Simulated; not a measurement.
# LaSi2Ru3: a single point and what it writes

The system is LaSi2Ru3, a structure type of another compound, with these elements put in. Wanted, at the geometry given: gap or metal, charges, bonding, and the stress on the cell.

Method: DFT, PBE, no spin polarisation, plane waves, PAW.

**1. The system as given**

The structure is hexagonal, space group P6/mmm (No. 191). The conventional cell has a = 5.927 Å, b = 5.927 Å, c = 3.179 Å, α = 90.00°, β = 90.00°, γ = 120.00°. Si (site symmetry -6m2) has 6 Ru at 2.34 Å as nearest neighbours. Around Ru (site symmetry mmm) lie 4 Si at 2.34 Å. Around La (site symmetry 6/mmm) lie 2 La at 3.18 Å and 12 Ru at 3.36 Å and 6 Si at 3.42 Å.

As a file:

```
Si Ru La
1.0
     2.96341    5.13278    0.00000
    -2.96341    5.13278    0.00000
     0.00000    0.00000    3.17860
Si Ru La
2 3 1
Cartesian
  -0.0003 3.4220 0.0000
  -0.0003 6.8435 0.0000
  0.0000 5.1328 1.5893
  1.4817 2.5664 1.5893
  -1.4817 2.5664 1.5893
  0.0000 0.0000 0.0000
```

It is a restart: the density comes from an earlier run on this cell.

**2. The calculation**

The input, input.yaml:

```yaml
crystal:
  lattice:
    - [2.963415, 5.132783, 0.0]
    - [-2.963415, 5.132783, 0.0]
    - [0.0, 0.0, 3.1786]
  atoms:
    - { symbol: Si, position: [0.3333, 0.3334, 0.0] }
    - { symbol: Si, position: [0.6666, 0.6667, 0.0] }
    - { symbol: Ru, position: [0.5, 0.5, 0.5] }
    - { symbol: Ru, position: [0.5, 0.0, 0.5] }
    - { symbol: Ru, position: [0.0, 0.5, 0.5] }
    - { symbol: La, position: [0.0, 0.0, 0.0] }
  symmetry: { tolerance: 0.0003 }
kpoints:
  mp_grid: { grid: [7, 7, 11], shift: [0, 0, 0] }
  band_path:
    path:
      - [0.0, 0.0, 0.0]
      - [0.49999997, -1.1e-07, 0.0]
      - [0.66666655, 0.33333316, 0.0]
      - [0.0, 0.0, 0.0]
      - [0.0, 0.0, 0.5]
      - [0.49999997, -1.1e-07, 0.5]
      - [0.66666655, 0.33333316, 0.5]
      - [0.0, 0.0, 0.5]
      - [0.49999997, -1.1e-07, 0.5]
      - [0.49999997, -1.1e-07, 0.0]
      - [0.66666655, 0.33333316, 0.5]
    npoints: 6
magnetization:
  spin_polarized: false
scf:
  occupations: { method: fermi_dirac }
  lower_state_search: "off"
  max_iter: 200
hamiltonian:
  pseudopotentials: { kind: paw }
  xc: pbe
basis:
  ecutwfc: 420
  fft_grid_basis: typed
output:
  forces: true
  stress: true
  eigenvalues: true
  bader: true
  populations: true
  elf: true
  write_potential: true
  volumetric_format: npy
  dos:
    e_range: [-12, 8]
    de: 0.05
    projected: { site_lists: { La: [La], Ru: [Ru], Si: [Si] } }
checkpoint:
  read: saved_state
```

Q: Predict the outcome of this session. Wanted: largest force; pressure; character; Bader charges.

**Answer**, as computed:

| quantity | value |
| --- | --- |
| largest force | 0.000 eV/Å |
| pressure | 10.0 GPa |
| formation energy (elements from separate runs) | -0.59 eV/atom |
| character | metal |
| density of states, mean within 0.25 eV of the Fermi level | 2 per eV per cell |
| Bader charges | Si +0.71, Ru -0.94, La +1.40 e |

The cell is metallic; within 0.25 eV of the Fermi level the density of states averages 2 per eV per cell, mostly Ru d (49 %) and La d (25 %). By Bader's partition La gives up most (+1.40 e) and Ru takes most (-0.94 e). At 10.0 GPa the cell is compressed and would expand, and unequal principal stresses would change its shape. Against the elements' reference phases (Si diamond, Ru hcp, La dhcp; separate runs with the same functional) the formation energy is -0.59 eV per atom, so it holds against falling apart into elements.

Time and hardware: the run behind this (6 atoms in its input) took 56 s of wall time on one thread (processor not recorded). The program was a development build.
